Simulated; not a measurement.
# CdSeO4: reading a single point

```xyz
12
Lattice="4.8443 0.0000 0.0000 0.0000 4.8659 0.0000 0.0000 0.0000 6.7618" Properties=species:S:1:pos:R:3 pbc="T T T"
O     1.7440    3.2616    0.0000
O     3.1004    0.8287    3.3809
Se    3.2249    3.5550    0.0000
Se    1.6195    1.1221    3.3809
O     3.3954    0.2049    0.0000
O     1.4489    2.6378    3.3809
Cd    0.6860    1.2165    0.0000
Cd    4.1583    3.6494    3.3809
O     3.9007    2.9259    1.2158
O     3.9007    2.9259    5.5460
O     0.9437    0.4929    4.5967
O     0.9437    0.4929    2.1651
```

The numbers come from plane-wave PAW DFT: LDA, no spin polarisation, 420 eV, 5×5×4 Γ-centred k points, fermi-dirac occupations (width 0.1 eV). Nothing was relaxed.

(1) Which atom feels the largest force, and which way?

(2) What do density and ELF say about some of the short contacts?

(3) Which orbitals make up the band edges?

(4) Is there a gap, and of what kind?

(5) Is the cell too large or too small?

Origin: a known structure type with other elements, at an estimated volume, so it need not be a known compound. Caveats: atoms or cell far from equilibrium.

## Answers

(1) The largest is on O1 (and as large on other atoms): 8.46 eV/Å, components (-8.23, -1.99, 0.00). It makes 178° with the line to a nearest neighbour, Se3 at 1.51 Å, pointing away from it.

(2) O–Se at 1.51 Å: least valence density 2.25 e/Å³ and ELF 0.76 there, a shared, covalent-like contact. Cd–O at 2.30 Å: least valence density 0.37 e/Å³ and ELF 0.12 there. These are pseudo-fields; inside the PAW spheres they differ from the all-electron ones.

(3) Within 0.7 eV of the edges, the states project mainly on O p (96 %) below the gap and on Cd s (64 %) and O s (20 %) above it.

(4) The gap is 2.63 eV, indirect (the least direct gap found is 2.90 eV). A semilocal functional usually gives too small a gap.

(5) The pressure is 23.4 GPa (compression positive), so with the atoms held at these fractions the cell would first expand; the forces are large, so a full relaxation may end otherwise. The principal stresses 20.5, 23.5, 26.4 GPa differ, so its shape would change too.

The run behind this (12 atoms in its input) needed 1.8 min of wall time on one thread (processor not recorded). The program was a development build.
